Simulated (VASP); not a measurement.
# Si3Ge (R3m) in VASP: single point with r2SCAN

Aim: the single point of Si3Ge with r2SCAN.

All numbers are computed with VASP 6.6.1; they aren't measurements. Logs are shortened: lines on timing, memory, paths and dates and some standing lists are left out, and cuts for length are marked.

## Step 1: The cell of the first run

The structure is trigonal, space group R3m (No. 160). The conventional cell has a = 3.856 Å, b = 3.856 Å, c = 18.878 Å, α = 90.00°, β = 90.00°, γ = 120.00°. Around Si (site symmetry 3m) lie 3 Si at 2.35 Å and 1 Ge at 2.39 Å. Si (site symmetry 3m) is surrounded by 1 Si at 2.34 Å and 3 Ge at 2.37 Å. Around Si (site symmetry 3m) lie 4 Si at 2.34 to 2.35 Å. Around Ge (site symmetry 3m) lie 4 Si at 2.37 to 2.39 Å.

The cell was built by a generator and needn't be a form met in nature.

## Step 2: Single point, r2SCAN (hydrostatic strain -0.8%)

Contents of POSCAR:

```
Si3Ge
1.0
    1.9278885880      1.1130669952      6.2927762675
   -1.9278885880      1.1130669952      6.2927762675
    0.0000000000     -2.2261339905      6.2927762675
Si Ge
3 1
Direct
    1.0013340882      0.0013340882      0.0013340882
    0.4987072457      0.4987072457      0.4987072457
    0.3749746944      0.3749746944      0.3749746944
    0.8749839718      0.8749839718      0.8749839718
```

Contents of INCAR.step1:

```
ALGO = Normal
EDIFF = 1E-4
ENCUT = 520
GGA = PE
ISMEAR = 0
LASPH = T
LCHARG = F
LREAL = F
LWAVE = T
NBANDS = 21
NELM = 100
PREC = Accurate
SIGMA = 0.01
```

Contents of INCAR.step2:

```
ALGO = Normal
EDIFF = 1E-6
ENCUT = 520
ISIF = 2
ISMEAR = 0
ISTART = 1
LASPH = T
LCHARG = F
LMIXTAU = T
LREAL = F
LWAVE = F
METAGGA = R2SCAN
NBANDS = 21
NELM = 100
PREC = Accurate
SIGMA = 0.01
```

Contents of KPOINTS:

```
k-points
0
Gamma
  8 8 8
```

Potentials or basis: VASP PAW PBE potentials, release 64 (Si, Ge_d).

Run with:

```
$ cat potpaw_PBE.64/Si/POTCAR potpaw_PBE.64/Ge_d/POTCAR > POTCAR
$ cp INCAR.step1 INCAR
$ mpirun -np 1 vasp_std > vasp.out
$ cp INCAR.step2 INCAR
$ mpirun -np 1 vasp_std > vasp.out
```

OUTCAR:

```text
EDIFF = 1E-6
   ENCUT = 520
   ISIF = 2
   ISMEAR = 0
   ISTART = 1
   LASPH = T
   LREAL = F
   METAGGA = R2SCAN
   NELM = 100
   PREC = Accurate

 ion  position               nearest neighbor table
   1  0.001  0.001  0.001-   3 2.35   3 2.35   3 2.35   4 2.39
   2  0.499  0.499  0.499-   3 2.34   4 2.37   4 2.37   4 2.37
   3  0.375  0.375  0.375-   2 2.34   1 2.35   1 2.35   1 2.35
   4  0.875  0.875  0.875-   2 2.37   2 2.37   2 2.37   1 2.39

  LATTYP: Found a trigonal (rhomboedric) cell.
 ALAT       =     6.6749311379
 COS(alpha) =     0.8331599615

  Lattice vectors:

 A1 = (   1.9278885880,   1.1130669952,   6.2927762675)
 A2 = (  -1.9278885880,   1.1130669952,   6.2927762675)
 A3 = (   0.0000000000,  -2.2261339905,   6.2927762675)

Analysis of symmetry for initial positions (statically):
=====================================================================
 Subroutine PRICEL returns:
 Original cell was already a primitive cell.

 Routine SETGRP: Setting up the symmetry group for a
 trigonal (rhombohedral) supercell.

 Subroutine GETGRP returns: Found  6 space group operations
 (whereof  6 operations were pure point group operations)
 out of a pool of 12 trial point group operations.

The static configuration has the point symmetry C_3v.

Analysis of symmetry for dynamics (positions and initial velocities):
=====================================================================
 Subroutine PRICEL returns:
 Original cell was already a primitive cell.

 Routine SETGRP: Setting up the symmetry group for a
 trigonal (rhombohedral) supercell.

 Subroutine GETGRP returns: Found  6 space group operations
 (whereof  6 operations were pure point group operations)
 out of a pool of 12 trial point group operations.

The dynamic configuration has the point symmetry C_3v.

 Subroutine INISYM returns: Found  6 space group operations
 (whereof  6 operations are pure point group operations),
 and found     1 'primitive' translations

----------------------------------------------------------------------------------------

                                     Primitive cell

  volume of cell :      81.0208

  direct lattice vectors                    reciprocal lattice vectors
[... 84 lines left out ...]
   ICHARG =      0    charge: 1-file 2-atom 10-const
   ISPIN  =      1    spin polarized calculation?
   LNONCOLLINEAR =      F non collinear calculations
   LSORBIT =      F    spin-orbit coupling
   LASPH  =      T    aspherical Exc in radial PAW
   ENCUT  =  520.0 eV  38.22 Ry    6.18 a.u.  12.41 12.41 12.41*2*pi/ulx,y,z
   NELM   =    100;   NELMIN=  2; NELMDL=  0     # of ELM steps
   EDIFF  = 0.1E-05   stopping-criterion for ELM
   LREAL  =      F    real-space projection
   EDIFFG = 0.1E-04   stopping-criterion for IOM
   NSW    =      0    number of steps for IOM
   IBRION =     -1    ionic relax: 0-MD 1-quasi-New 2-CG
   NFREE  =      0    steps in history (QN), initial steepest desc. (CG)
   ISIF   =      2    stress and relaxation
   ISYM   =      2    0-nonsym 1-usesym 2-fastsym
   POTIM  = 0.5000    time-step for ionic-motion
   TEBEG  =    0.0;   TEEND  =   0.0 temperature during run
   PSTRESS=    0.0 pullay stress
   NELECT =      26.0000    total number of electrons
   NUPDOWN=      -1.0000    fix difference up-down
   EMIN   =  10.00;   EMAX   =-10.00  energy-range for DOS
   EFERMI =   0.00;   METHOD = LEGACY
   ISMEAR =     0;   SIGMA  =   0.01  broadening in eV -4-tet -1-fermi 0-gaus
   EFERMI_NEDOS =   21; number of points for ismear=-14 and -15
   IALGO  =     38    algorithm
   IMIX   =      4    mixing-type and parameters
     AMIX     =   0.40;   BMIX     =  1.00
     AMIX_MAG =   1.60;   BMIX_MAG =  1.00
  volume/ion in A,a.u.               =      20.26       136.69
  Fermi-wavevector in a.u.,A,eV,Ry     =   1.120814  2.118032 17.091976  1.256225
  Thomas-Fermi vector in A             =   2.257464
   LORBIT       =      0    0 simple, 1 ext, 2 COOP (PROOUT), +10 PAW based schemes
   METAGGA = R2SCAN    functional components
   LHFCALC =     F    Hartree Fock is set to
   AEXX    =    0.0000 exact exchange contribution
   IVDW    =     0    specifies the selected vdW correction
   LEPSILON=     F    determine dielectric tensor
   LRPA    =     F    only Hartree local field effects (RPA)
 non-spin polarized calculation
 Gauss-broadening in eV      SIGMA  =   0.01
  energy-cutoff  :      520.00
  volume of cell :       81.02
 maximum number of plane-waves:      2195
 NGX is ok and might be reduce to    50
   NGX = 25   NGY = 25   NGZ = 25

 number of electron      26.0000007 magnetization

 Free energy of the ion-electron system (eV)
  ---------------------------------------------------
  ext. energy  EPLUGINS =         0.00000000
  ---------------------------------------------------
  free energy    TOTEN  =       -40.14464637 eV

  energy without entropy =      -40.14464637  energy(sigma->0) =      -40.14464637

 E-fermi :   5.8402     XC(G=0): -10.2114

 val. band max:        5.7144018488   @ k =   0.0000   0.0000   0.0000
 cond. band min:       6.4517765095   @ k =  -0.3750  -0.3750   0.2500
 fundamental gap:      0.7373746608
 Fermi energy:         5.8402149508

 k-point     1 :       0.0000    0.0000    0.0000
  band No.  band energies     occupation
      1     -19.1777      2.00000
      2     -19.1732      2.00000
      3     -19.1732      2.00000
      4     -19.1390      2.00000
      5     -19.1390      2.00000
      6      -7.2145      2.00000
[... 565 lines left out ...]
     20      11.6474      0.00000
     21      12.9711      0.00000

 [... further k-points ...]
[... 5 lines left out ...]
  --------------------------------------------------------------------------------------
  -------------------------------------------------------------------------------------
  Total        1.0329079      1.0329079      1.0273554      0.0000000     -0.0000000      0.0000000
  in kB       20.4256266     20.4256266     20.3158265      0.0000000     -0.0000000      0.0000000
  external PRESSURE =      20.3890265 kB  Pullay stress =       0.0000000 kB

 VOLUME and BASIS-vectors are now :
 -----------------------------------------------------------------------------
  energy-cutoff  :      520.00
  volume of cell :       81.02
      direct lattice vectors                 reciprocal lattice vectors
     1.927888588  1.113066995  6.292776267     0.259351087  0.149736420  0.052970791
    -1.927888588  1.113066995  6.292776267    -0.259351087  0.149736420  0.052970791
     0.000000000 -2.226133991  6.292776267     0.000000000 -0.299472839  0.052970790

 POSITION                                       TOTAL-FORCE (eV/Angst)
 -----------------------------------------------------------------------------------
      0.00000     -0.00000      0.02519         0.000000     -0.000000      0.015935
      0.00000     -0.00000      9.41476         0.000000      0.000000     -0.015620
      0.00000     -0.00000      7.07890         0.000000     -0.000000      0.000065
      0.00000     -0.00000     16.51824         0.000000      0.000000     -0.000380
 -----------------------------------------------------------------------------------
    total drift:                                0.000000      0.000000     -0.001957

  FREE ENERGIE OF THE ION-ELECTRON SYSTEM (eV)
  ---------------------------------------------------
  free  energy   TOTEN  =       -40.1446463666 eV

  energy  without entropy=      -40.1446463666  energy(sigma->0) =      -40.14464637
```

Wall time 13 min (1 thread of Intel Xeon Platinum 8259CL at 2.50GHz (Skylake/Cascade Lake), shared host); peak memory 0.44 GiB.

Results:

| Item | Value |
| --- | --- |
| Free energy | -40.1446 eV |
| Pressure | 2.0 GPa |
| Largest force | 0.016 eV/Å |
| Band gap on the k mesh | 0.74 eV, indirect (least direct gap 1.54 eV) |

Forces on the atoms (eV/Å):
```
Si   0.000  0.000  0.016
Si   0.000  0.000 -0.016
Si   0.000  0.000  0.000
Ge   0.000  0.000  0.000
```

Levels at points of the mesh, in eV from the valence-band top:
```tsv
k point	band 10	band 11	band 12	band 13	band 14	band 15	band 16	band 17
(0.00, 0.00, 0.00)	-1.41	-0.03	0.00	0.00	1.54	2.68	2.68	2.76
(0.50, 0.00, 0.00)	-3.87	-3.79	-2.55	-2.37	1.51	1.93	4.70	5.01
(0.50, 0.50, 0.00)	-3.17	-3.16	-1.38	-1.37	0.77	0.94	1.66	3.65
(0.50, 0.50, 0.50)	-1.05	-1.05	-0.72	-0.72	2.06	2.13	3.55	3.55
```

Caveat: the PAW data sets were made with another functional, which shifts forces and pressure a little. A k mesh can miss the band edges.
